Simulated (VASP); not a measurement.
Runs of VASP 6.6.1 on Pt. It takes space group Im-3m (No. 229, cubic). The conventional cell has a = 3.165 Å, b = 3.165 Å, c = 3.165 Å, α = 90.00°, β = 90.00°, γ = 90.00°. Pt (site symmetry m-3m) is surrounded by 8 Pt at 2.74 Å. This isn't the form of Pt at room conditions, which is fcc.

| level | spin | cell | k mesh | smearing | exchange at q = 0 | grid for exact exchange (PRECFOCK) | screening parameter | mesh quality | gap on the mesh (eV) | pressure (GPa) | moment (μB) |
| --- | --- | --- | --- | --- | --- | --- | --- | --- | --- | --- | --- |
| PBE | off | Im-3m, 15.85 Å³/atom | 7 × 7 × 7 | fermi-dirac 0.1 eV | - | - | - | coarse | none | (a) | - |
| HSE06 | off | Im-3m, 15.85 Å³/atom | 7 × 7 × 7 | fermi-dirac 0.1 eV | truncated | Normal | 0.2079 1/A | coarse | none | -9.8 | - |
| PBE | collinear, typed start | Im-3m, 16.47 Å³/atom | 16 × 16 × 16 | fermi-dirac 0.05 eV | - | - | - | not flagged | none | -8.8 | 0.00 |
| PBE | collinear, typed start | Im-3m, 15.84 Å³/atom | 23 × 23 × 23 | fermi-dirac 0.05 eV | - | - | - | not flagged | none | -0.6 | 0.00 |
| PBE | collinear, typed start | Im-3m, 13.94 Å³/atom | 16 × 16 × 16 | fermi-dirac 0.05 eV | - | - | - | not flagged | none | 42.4 | 0.00 |

Alike in all rows: task single point; potentials or basis VASP PAW PBE potentials, release 64 (Pt); cutoff (eV) 520.

Q: Estimate the missing entries.

A: (a) -1.6.

Caveats: some runs use coarse meshes; the PAW data sets were made with another functional, which shifts forces and pressure a little (some runs); the pressure on the cell as given is tens of GPa (some runs).

A k mesh can miss the band edges, and the runs leave out spin-orbit coupling on Pt.

A gap of «none» marks a metal or a gap under the smearing width.

Wall time of the runs: PBE single point (4 runs), 6.1 to 74 s each; HSE06 single point, 9 min. They ran on one MPI rank of Intel Xeon Platinum 8488C (Sapphire Rapids) or Intel Xeon Platinum 8559C (Emerald Rapids). Launch command: `mpirun -np 1 vasp_std > vasp.out`. This isn't a like-for-like benchmark. The hosts were shared, so the times are rough.
